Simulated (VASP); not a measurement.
# Zr2B (R3m) in VASP: a series of runs

One crystal, Zr2B, is run at these levels: PBE; tasks: single point.

All numbers are computed with VASP 6.6.1; they aren't measurements. Logs are shortened: lines on timing, memory, paths and dates and some standing lists are left out, and cuts for length are marked.

## Step 1: The structure

The structure is trigonal, space group R3m (No. 160). The conventional cell has a = 2.789 Å, b = 2.789 Å, c = 16.200 Å, α = 90.00°, β = 90.00°, γ = 120.00°. Zr (site symmetry 3m) is surrounded by 3 B at 2.08 Å. Zr (site symmetry 3m) has 3 B at 2.09 Å as nearest neighbours. B (site symmetry 3m) has 6 Zr at 2.08 to 2.09 Å as nearest neighbours.

The cell was built by a generator and needn't be a form met in nature.

## Step 2: Single point, PBE

Input file INCAR:

```
SYSTEM = Zr2B
  ALGO = Fast
  EDIFF = 1E-6
  ENCUT = 520
  GGA = PE
  ISIF = 2
  ISMEAR = 0
  LASPH = .TRUE.
  LCHARG = .TRUE.
  LELF = .TRUE.
  LREAL = .FALSE.
  LVHAR = .TRUE.
  LWAVE = .FALSE.
  NBANDS = 20
  NELM = 100
  PREC = Accurate
  SIGMA = 0.1
```

Input file KPOINTS:

```
k-points
0
G
  9 9 9
  0 0 0
```

Input file POSCAR:

```
Zr2B
1.0
    1.3946703144      0.8052132814      5.3999523551
   -1.3946703144      0.8052132814      5.3999523551
    0.0000000000     -1.6104265629      5.3999523551
Zr B
2 1
Direct
    0.7484000000      0.7484000000      0.7484000000
    0.5849000000      0.5849000000      0.5849000000
    0.0000000000      0.0000000000      0.0000000000
```

Potentials or basis: VASP PAW PBE potentials, release 64 (Zr_sv, B).

On the command line:

```bash
$ cat potpaw_PBE.64/Zr_sv/POTCAR potpaw_PBE.64/B/POTCAR > POTCAR
$ mpirun -np 1 vasp_std > vasp.out
```

OUTCAR:

```text
SYSTEM = Zr2B
   EDIFF = 1E-6
   ENCUT = 520
   GGA = PE
   ISIF = 2
   ISMEAR = 0
   LASPH = .TRUE.
   LREAL = .FALSE.
   NELM = 100
   PREC = Accurate

 ion  position               nearest neighbor table
   1  0.748  0.748  0.748-   3 2.08   3 2.08   3 2.08   2 2.65   2 3.19   2 3.19   2 3.19   2 3.85
                             2 3.85   2 3.85   2 3.85   2 3.85   2 3.85
   2  0.585  0.585  0.585-   3 2.09   3 2.09   3 2.09   1 2.65   1 3.19   1 3.19   1 3.19   1 3.85
                             1 3.85   1 3.85   1 3.85   1 3.85   1 3.85
   3  0.000  0.000  0.000-   1 2.08   1 2.08   1 2.08   2 2.09   2 2.09   2 2.09

  LATTYP: Found a trigonal (rhomboedric) cell.
 ALAT       =     5.6349764109
 COS(alpha) =     0.8774851014

  Lattice vectors:

 A1 = (   1.3946703144,   0.8052132814,   5.3999523551)
 A2 = (  -1.3946703144,   0.8052132814,   5.3999523551)
 A3 = (   0.0000000000,  -1.6104265629,   5.3999523551)

Analysis of symmetry for initial positions (statically):
=====================================================================
 Subroutine PRICEL returns:
 Original cell was already a primitive cell.

 Routine SETGRP: Setting up the symmetry group for a
 trigonal (rhombohedral) supercell.

 Subroutine GETGRP returns: Found  6 space group operations
 (whereof  6 operations were pure point group operations)
 out of a pool of 12 trial point group operations.

The static configuration has the point symmetry C_3v.

Analysis of symmetry for dynamics (positions and initial velocities):
=====================================================================
 Subroutine PRICEL returns:
 Original cell was already a primitive cell.

 Routine SETGRP: Setting up the symmetry group for a
 trigonal (rhombohedral) supercell.

 Subroutine GETGRP returns: Found  6 space group operations
 (whereof  6 operations were pure point group operations)
 out of a pool of 12 trial point group operations.

The dynamic configuration has the point symmetry C_3v.

 Subroutine INISYM returns: Found  6 space group operations
 (whereof  6 operations are pure point group operations),
 and found     1 'primitive' translations

----------------------------------------------------------------------------------------

                                     Primitive cell

  volume of cell :      36.3851

  direct lattice vectors                    reciprocal lattice vectors
     1.394670314  0.805213281  5.399952355     0.358507667  0.206984498  0.061728940
    -1.394670314  0.805213281  5.399952355    -0.358507667  0.206984498  0.061728940
     0.000000000 -1.610426563  5.399952355     0.000000000 -0.413968996  0.061728940

  length of vectors
     5.634976411  5.634976411  5.634976411     0.418546044  0.418546044  0.418546044

  position of ions in fractional coordinates (direct lattice)
     0.748400000  0.748400000  0.748400000
     0.584900000  0.584900000  0.584900000
     0.000000000  0.000000000  0.000000000

  ion indices of the primitive-cell ions
   primitive index   ion index
                 1           1
                 2           2
                 3           3

----------------------------------------------------------------------------------------

 KPOINTS: k-points

Automatic generation of k-mesh.
 Grid dimensions read from file:
 generate k-points for:    9    9    9

 Generating k-lattice:

  Cartesian coordinates                     Fractional coordinates (reciprocal lattice)
     0.039834185  0.022998278  0.006858771     0.111111111  0.000000000  0.000000000
    -0.039834185  0.022998278  0.006858771     0.000000000  0.111111111  0.000000000
     0.000000000 -0.045996555  0.006858771     0.000000000  0.000000000  0.111111111

  Length of vectors
     0.046505116  0.046505116  0.046505116

  Shift w.r.t. Gamma in fractional coordinates (k-lattice)
     0.000000000  0.000000000  0.000000000

 Subroutine IBZKPT returns following result:
 ===========================================

 Found     85 irreducible k-points:

 Following reciprocal coordinates:
            Coordinates               Weight
  0.000000  0.000000  0.000000      1.000000
  0.111111  0.000000  0.000000      6.000000
  0.222222  0.000000  0.000000      6.000000
  0.333333  0.000000 -0.000000      6.000000
  0.444444  0.000000  0.000000      6.000000
  0.111111  0.111111  0.000000      6.000000
[... 16 lines left out ...]
 -0.333333  0.333333  0.000000      6.000000
  0.444444  0.444444  0.000000      6.000000
 [... further k-points ...]
   k-points           NKPTS =     85   k-points in BZ     NKDIM =     85   number of bands    NBANDS=     20
   number of dos      NEDOS =    301   number of ions     NIONS =      3
   total plane-waves  NPLWV =  74088
   dimension x,y,z NGX =    42 NGY =   42 NGZ =   42
   dimension x,y,z NGXF=    84 NGYF=   84 NGZF=   84
   ions per type =               2   1
   NGX,Y,Z   is equivalent  to a cutoff of  12.39, 12.39, 12.39 a.u.
   NGXF,Y,Z  is equivalent  to a cutoff of  24.78, 24.78, 24.78 a.u.
 SYSTEM =  Zr2B
   PREC   = accura    normal or accurate (medium, high low for compatibility)
   ISTART =      0    job   : 0-new  1-cont  2-samecut
   ICHARG =      2    charge: 1-file 2-atom 10-const
   ISPIN  =      1    spin polarized calculation?
   LNONCOLLINEAR =      F non collinear calculations
   LSORBIT =      F    spin-orbit coupling
   LASPH  =      T    aspherical Exc in radial PAW
   ENCUT  =  520.0 eV  38.22 Ry    6.18 a.u.  10.48 10.48 10.48*2*pi/ulx,y,z
   NELM   =    100;   NELMIN=  2; NELMDL= -5     # of ELM steps
   EDIFF  = 0.1E-05   stopping-criterion for ELM
   LREAL  =      F    real-space projection
   EDIFFG = 0.1E-04   stopping-criterion for IOM
   NSW    =      0    number of steps for IOM
   IBRION =     -1    ionic relax: 0-MD 1-quasi-New 2-CG
   NFREE  =      0    steps in history (QN), initial steepest desc. (CG)
   ISIF   =      2    stress and relaxation
   ISYM   =      2    0-nonsym 1-usesym 2-fastsym
   POTIM  = 0.5000    time-step for ionic-motion
   TEBEG  =    0.0;   TEEND  =   0.0 temperature during run
   PSTRESS=    0.0 pullay stress
   NELECT =      27.0000    total number of electrons
   NUPDOWN=      -1.0000    fix difference up-down
   EMIN   =  10.00;   EMAX   =-10.00  energy-range for DOS
   EFERMI =   0.00;   METHOD = LEGACY
   ISMEAR =     0;   SIGMA  =   0.10  broadening in eV -4-tet -1-fermi 0-gaus
   EFERMI_NEDOS =   21; number of points for ismear=-14 and -15
   IALGO  =     68    algorithm
   IMIX   =      4    mixing-type and parameters
     AMIX     =   0.40;   BMIX     =  1.00
     AMIX_MAG =   1.60;   BMIX_MAG =  1.00
  volume/ion in A,a.u.               =      12.13        81.85
  Fermi-wavevector in a.u.,A,eV,Ry     =   1.482136  2.800832 29.888306  2.196729
  Thomas-Fermi vector in A             =   2.595960
   LORBIT       =      0    0 simple, 1 ext, 2 COOP (PROOUT), +10 PAW based schemes
   GGA     = PE    functional components
   LHFCALC =     F    Hartree Fock is set to
   AEXX    =    0.0000 exact exchange contribution
   IVDW    =     0    specifies the selected vdW correction
   LEPSILON=     F    determine dielectric tensor
   LRPA    =     F    only Hartree local field effects (RPA)
 non-spin polarized calculation
 RMM-DIIS sequential band-by-band and
 Gauss-broadening in eV      SIGMA  =   0.10
  energy-cutoff  :      520.00
  volume of cell :       36.39
 maximum number of plane-waves:       991
 NGX is ok and might be reduce to    42
   NGX = 21   NGY = 21   NGZ = 21

 number of electron      27.0000000 magnetization

 Free energy of the ion-electron system (eV)
  ---------------------------------------------------
  ext. energy  EPLUGINS =         0.00000000
  ---------------------------------------------------
  free energy    TOTEN  =       -18.35346878 eV

  energy without entropy =      -18.33914190  energy(sigma->0) =      -18.34630534

 E-fermi :  12.9504     XC(G=0): -12.9660

 val. band max:       12.9456942299   @ k =   0.4444   0.4444   0.1111
 cond. band min:      12.9570812111   @ k =  -0.1111   0.1111   0.0000
 fundamental gap:      0.0113869812
 Fermi energy:        12.9504379511

 k-point     1 :       0.0000    0.0000    0.0000
  band No.  band energies     occupation
      1     -34.8765      2.00000
      2     -34.5697      2.00000
      3     -14.1612      2.00000
      4     -11.9865      2.00000
      5     -11.6842      2.00000
      6     -11.6842      2.00000
[... 12 lines left out ...]
     19      18.5171      0.00000
     20      19.1180      0.00000

 k-point     2 :       0.1111    0.0000    0.0000
  band No.  band energies     occupation
      1     -34.8183      2.00000
      2     -34.5179      2.00000
      3     -14.0753      2.00000
      4     -12.0640      2.00000
      5     -11.9911      2.00000
      6     -11.8380      2.00000
[... 12 lines left out ...]
     19      17.3312      0.00000
     20      18.8727      0.00000

 k-point     3 :       0.2222    0.0000    0.0000
  band No.  band energies     occupation
      1     -34.6671      2.00000
      2     -34.3842      2.00000
      3     -13.8508      2.00000
      4     -12.9321      2.00000
      5     -12.6835      2.00000
      6     -11.9448      2.00000
[... 12 lines left out ...]
     19      17.3135      0.00000
     20      18.3124      0.00000

 k-point     4 :       0.3333    0.0000   -0.0000
  band No.  band energies     occupation
      1     -34.4881      2.00000
      2     -34.2275      2.00000
      3     -13.8412      2.00000
      4     -13.6311      2.00000
      5     -13.4439      2.00000
      6     -12.1463      2.00000
[... 429 lines left out ...]
 k-point    23 :      -0.3333    0.3333    0.0000
  band No.  band energies     occupation
      1     -34.2728      2.00000
      2     -34.0575      2.00000
      3     -13.7347      2.00000
      4     -13.6170      2.00000
      5     -13.4814      2.00000
      6     -13.3174      2.00000
[... 12 lines left out ...]
     19      19.7212      0.00000
     20      21.0470      0.00000

 k-point    24 :       0.4444    0.4444    0.0000
  band No.  band energies     occupation
      1     -34.3435      2.00000
      2     -34.1473      2.00000
      3     -14.3225      2.00000
      4     -14.1046      2.00000
      5     -13.1922      2.00000
      6     -12.3506      2.00000
[... 12 lines left out ...]
     19      20.1707      0.00000
     20      21.5636      0.00000

 [... further k-points ...]

------------------------ aborting loop because EDIFF is reached ----------------------------------------

  FORCE on cell =-STRESS in cart. coord.  units (eV):
  Direction    XX          YY          ZZ          XY          YZ          ZX
  --------------------------------------------------------------------------------------
  -------------------------------------------------------------------------------------
  Total       25.3308064     25.3308064     18.8249728     -0.0000000     -0.0000000      0.0000000
  in kB     1115.4135944   1115.4135944    828.9365233     -0.0000000     -0.0000000      0.0000000
  external PRESSURE =    1019.9212373 kB  Pullay stress =       0.0000000 kB

 VOLUME and BASIS-vectors are now :
 -----------------------------------------------------------------------------
  energy-cutoff  :      520.00
  volume of cell :       36.39
      direct lattice vectors                 reciprocal lattice vectors
     1.394670314  0.805213281  5.399952355     0.358507667  0.206984498  0.061728940
    -1.394670314  0.805213281  5.399952355    -0.358507667  0.206984498  0.061728940
     0.000000000 -1.610426563  5.399952355     0.000000000 -0.413968996  0.061728940

 POSITION                                       TOTAL-FORCE (eV/Angst)
 -----------------------------------------------------------------------------------
      0.00000     -0.00000     12.12397         0.000000     -0.000000      5.270391
      0.00000     -0.00000      9.47530         0.000000      0.000000     -5.284763
      0.00000      0.00000      0.00000         0.000000     -0.000000      0.014372
 -----------------------------------------------------------------------------------
    total drift:                               -0.000000      0.000000      0.000074

  FREE ENERGIE OF THE ION-ELECTRON SYSTEM (eV)
  ---------------------------------------------------
  free  energy   TOTEN  =       -18.3534687842 eV

  energy  without entropy=      -18.3391419009  energy(sigma->0) =      -18.34630534
```

Run time: 7.5 min. Hardware: 1 thread of Intel Xeon Platinum 8259CL at 2.50GHz (Skylake/Cascade Lake), shared host; peak memory 0.28 GiB.

What came out:

```yaml
Free_energy: -18.3535 eV
Pressure: 102.0 GPa
Largest_force: 5.285 eV/Å
Band_gap_on_the_k_mesh: none (metal or under the smearing width)
```

Forces in eV/Å, atoms in the order of the input:
```
Zr   0.000  0.000  5.270
Zr   0.000  0.000 -5.285
B    0.000  0.000  0.014
```

Caveat: the pressure on the cell as given is tens of GPa; forces of over 1 eV/Å show positions far from the minimum, so gaps and moduli don't describe the material at rest.

## Step 3: Single point, PBE

This run uses another cell than the first one, of 18.38 Å³/atom, 1.516 times its volume.

Input file INCAR:

```
PREC     = Accurate       # precision mode
ENCUT    = 520            # plane-wave cutoff, eV
EDIFF    = 1E-7           # SCF threshold, eV
ISMEAR   = 0              # smearing method
SIGMA    = 0.1            # smearing width, eV
LREAL    = False          # projectors in reciprocal space
LASPH    = True           # aspherical terms in the spheres
NELM     = 100            # most SCF steps
ALGO     = Fast           # electronic algorithm
ISIF     = 2              # what is computed and relaxed
LWAVE    = False          # write WAVECAR
LCHARG   = True           # write CHGCAR
GGA      = PE             # functional
LELF     = True           # ELF
LVHAR    = True         
NBANDS   = 20             # bands
```

Input file KPOINTS:

```
regular mesh
0
Gamma
  15 15 15
```

Input file POSCAR:

```
Zr2B
1.0
    1.7151546286      0.9902449865      5.4117699252
   -1.7151546286      0.9902449865      5.4117699252
    0.0000000000     -1.9804899730      5.4117699252
Zr B
2 1
Direct
    0.2461395268      0.2461395268      0.2461395268
    0.4205139156      0.4205139156      0.4205139156
    1.0000465576      1.0000465576      1.0000465576
```

Potentials or basis: VASP PAW PBE potentials, release 64 (Zr_sv, B).

On the command line:

```bash
$ cat potpaw_PBE.64/Zr_sv/POTCAR potpaw_PBE.64/B/POTCAR > POTCAR
$ mpirun -np 1 vasp_std > vasp.out
```

It took 46 min on 1 thread of Intel Xeon Platinum 8259CL at 2.50GHz (Skylake/Cascade Lake), shared host; peak memory 0.59 GiB.

The run converged. Its results:

* Free energy: -23.6136 eV
* Pressure: 0.1 GPa
* Largest force: 0.012 eV/Å
* Band gap on the k mesh: none (metal or under the smearing width)

Forces in eV/Å, atoms in the order of the input:
```
Zr   0.000  0.000 -0.012
Zr   0.000  0.000  0.006
B    0.000  0.000  0.005
```

Levels at points of the mesh, in eV from the Fermi level:
```csv
k point,band 10,band 11,band 12,band 13,band 14,band 15,band 16,band 17
"(0.00, 0.00, 0.00)",-3.34,-1.08,-0.71,-0.71,0.00,1.15,1.15,2.19
```

[end of part 1 of 2]
